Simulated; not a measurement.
**CsCl-type LuSi**

Level of theory: DFT, r²SCAN, scalar-relativistic, no spin polarisation; plane waves to 500 eV with PAW datasets, 10×10×10 k-mesh, Gaussian smearing of 0.05 eV. The datasets are the program's generated set soft_2.

```
CELL_PARAMETERS angstrom
3.43956 0.00000 0.00000
0.00000 3.43956 0.00000
0.00000 0.00000 3.43956
ATOMIC_POSITIONS crystal
Lu 0.00000 0.00000 0.00000
Si 0.50000 0.50000 0.50000
```

The start was a prototype's sites filled with these elements, not a measured cell.

Cell and atoms are those of this level's equilibrium.

The cell has space group Pm-3m (read at 0.01 Å). In it the stress is 0.08, 0.08, 0.08, 0.00, 0.00, 0.00 GPa and the largest force component 0.000 eV/Å. Each change below starts from this cell, without further relaxation. Stress is in GPa, positive in compression, in the order xx, yy, zz, yz, xz, xy; energies are counted from the cell above and are free energies with the smearing's entropy, which match forces and stress in a metal.

Question: What happens when atom 2 (Si) is moved by 0.02 Å along y?

Answer: The energy changes by 0.7 meV per cell, and the force on it along the shift is -0.070 eV/Å (−F/u = 3.48 eV/Å²). Stress: 0.10, 0.08, 0.10, 0.00, 0.00, 0.00.
```tsv
atom	Fx (eV/Å)	Fy	Fz
Lu1	0.000	0.070	0.000
Si2	0.000	-0.070	0.000
```

Question: What stress follows from an engineering strain of 2 % in zz, atoms carried along?

Answer: -2.51, -2.51, 0.34, 0.00, 0.00, 0.00 GPa; the energy changes by -0.6 meV per cell.
The stress across the strain changes more than along it (C12 over C11 with clamped atoms), which a stable cubic crystal can't show: the cell is unstable or the mesh too coarse.
The stress changes with the wrong sign for a stable crystal (a clamped-atom constant of about -13.1 GPa), so the cell is unstable against this strain on this mesh; in a metal a finer mesh can change the sign.

Question: All atoms and the cell are disturbed at random:
```xyz
2
Lattice="3.4710 -0.0068 -0.0178 -0.0068 3.4018 0.0370 -0.0178 0.0370 3.4281" Properties=species:S:1:pos:R:3 pbc="T T T"
Lu   -0.0540   -0.0133   -0.0373
Si    1.7772    1.7293    1.7610
```
Give the energy change, the stress and the forces.

Answer: 27.4 meV per cell; stress 2.14, 0.28, 0.56, 0.86, -0.02, -0.23 GPa.
| atom | Fx (eV/Å) | Fy | Fz |
| --- | --- | --- | --- |
| Lu1 | 0.430 | 0.075 | 0.281 |
| Si2 | -0.430 | -0.075 | -0.281 |

For elements this heavy, spin–orbit coupling would shift levels and gaps; it isn't included here. The cell is a metal with an odd number of electrons, and spin polarisation wasn't tried.

Time and hardware: 4 timed runs behind this (r2SCAN single point; inputs of 2 atoms) needed 10 to 56 s of wall time each, on 2 threads of Arm Neoverse V2. Launch command: `dft run input.yaml --threads 2 --pin off --max-ram 2662MiB --backend cpu --events-out ev --progress --plain --runs-dir out`. The hosts were shared, so the times are rough. The program was a development build.
